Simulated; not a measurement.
All numbers below come from an electronic-structure code, DFT PBE, scalar-relativistic, plane waves, PAW. Settings: cutoff 420 eV, Γ-centred meshes spaced at most about 0.3 Å⁻¹, and about 0.25 Å⁻¹ or finer for metals (2π included), Gaussian smearing. No spin polarisation.

All energies are static (0 K, no zero-point motion).

Compare these two cells of Sb₃Se₂, each relaxed at this level.

A.

```
Sb Se
1.0
     4.07599    0.00000    0.00000
    -2.03800    3.52992    0.00000
     0.00000    0.00000   10.09274
Sb Se
3 2
Direct
  0.00000 0.00000 0.50000
  0.66667 0.33333 0.91608
  0.33333 0.66667 0.08392
  0.66667 0.33333 0.33559
  0.33333 0.66667 0.66441
```

B.

```
Sb Se
1.0
     2.11160    1.21913    8.93191
    -2.11160    1.21913    8.93191
     0.00000   -2.43826    8.93191
Sb Se
3 2
Direct
  0.40371 0.40371 0.40371
  0.59629 0.59629 0.59629
  0.00000 0.00000 0.00000
  0.79543 0.79543 0.79543
  0.20457 0.20457 0.20457
```

Problem. Which would you expect to be lower, and how large is the difference?

Solution. A is lower, by 75 meV/atom. A has space group P-3m1 (No. 164), 29.0 Å³/atom and no gap on its mesh; B has space group R-3m (No. 166), 27.6 Å³/atom and no gap. Counting Se atoms around Sb (those within 1.25 times the shortest such distance or 1.15 times the sum of covalent radii, 1.27 where that leaves under three; a plus sign parts nearer from farther groups; the shortest distance is added where it exceeds 1.18 times the sum of covalent radii; a slash parts the counts of unlike sites), A has Sb 3+1 from 3.5 Å/6 and B has Sb 3/6 from 4.2 Å. A holds Sb–Sb nets (shortest 2.90 Å); in B the shortest Sb–Sb distance is 3.08 Å, near bonding range too. The lower one is the more open, so pressure narrows the difference. In A, around Sb on a site of symmetry -3m lie 6 Se at 2.88 Å; around Sb on a site of symmetry 3m lie 3 Sb at 2.90 Å; Se has 3 Sb at 2.88 Å. In B, around Sb on a site of symmetry 3m lie 3 Se at 2.90 Å and 3 Sb at 3.08 Å; Sb on a site of symmetry -3m has 6 Sb at 3.08 Å; Se is surrounded by 3 Sb at 2.90 Å and 3 Se at 3.17 Å. Both come from invented guesses. The lowest form computed isn't among them: it has the anti-tetradymite type, space group R-3m (No. 166), 28.6 Å³/atom and lies 25 meV/atom below the best shown.

Spin–orbit coupling, which can matter for Sb, is left out. In P-3m1, R-3m an odd number of electrons in the primitive cell allows no gap without spin; a larger cell or a magnetic state could open one. Cells relaxed within their symmetry can be saddle points. Some types were kept out of the candidates beforehand, so the set may lack a known form.
